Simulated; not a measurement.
Kick test of a cell of RhPb2

The structure comes from a generated guess, relaxed at this level; another structure or a mixture of phases may lie lower.

The calculation used an electronic-structure code, DFT PBE, scalar-relativistic, plane waves, PAW. Plane waves to 420 eV, a k mesh through Γ of 6×6×8 on the computed 6-atom cell and Gaussian smearing (0.10 eV); no spin polarisation.

The cell below (6 atoms, space group P4_2/mnm (No. 136)) is relaxed within its symmetry.

```xyz
6
Lattice="6.6412 0.0000 0.0000 0.0000 6.6412 0.0000 0.0000 0.0000 3.7174" Properties=species:S:1:pos:R:3 pbc="T T T"
Rh    0.0000    0.0000    0.0000
Rh    3.3206    3.3206    1.8587
Pb    1.9102    1.9102    0.0000
Pb    1.4104    5.2308    1.8587
Pb    4.7311    4.7311    0.0000
Pb    5.2308    1.4104    1.8587
```

For the test a repeat of it with 12 atoms (edges 3.72, 6.64, 13.28 Å) was strained at random (σ = 1.5 % a component), the atoms were moved at random (σ = 0.15 Å), and all was relaxed again on a coarse 6×4×2 mesh (in the run’s order of axes) with 0.20 eV smearing, with no symmetry imposed.

Spin–orbit coupling, which can matter for Pb, is left out.

Question: What happens?

Answer: It returns, within 1 meV/atom of the unmoved cell on that mesh and with the same symmetry when read at 0.1 Å. So it is stable against the distortions that fit this cell and that this random move excites. Modes that don't fit the cell aren't tested.

Wall time of the runs, where recorded: PBE single point (12 atoms), 14 s; PBE cell relaxation (2 runs, 6 to 12 atoms), 42 s to 2.8 min each. They ran on one thread of AMD EPYC 9R45 (Zen 5). Launch command: `dft run input.yaml --threads 1 --pin off --max-ram 2560MiB --backend cpu --events-out ev --progress --plain --runs-dir out`. This isn't a like-for-like benchmark. The hosts were shared, so the times are rough. The program was a development build.
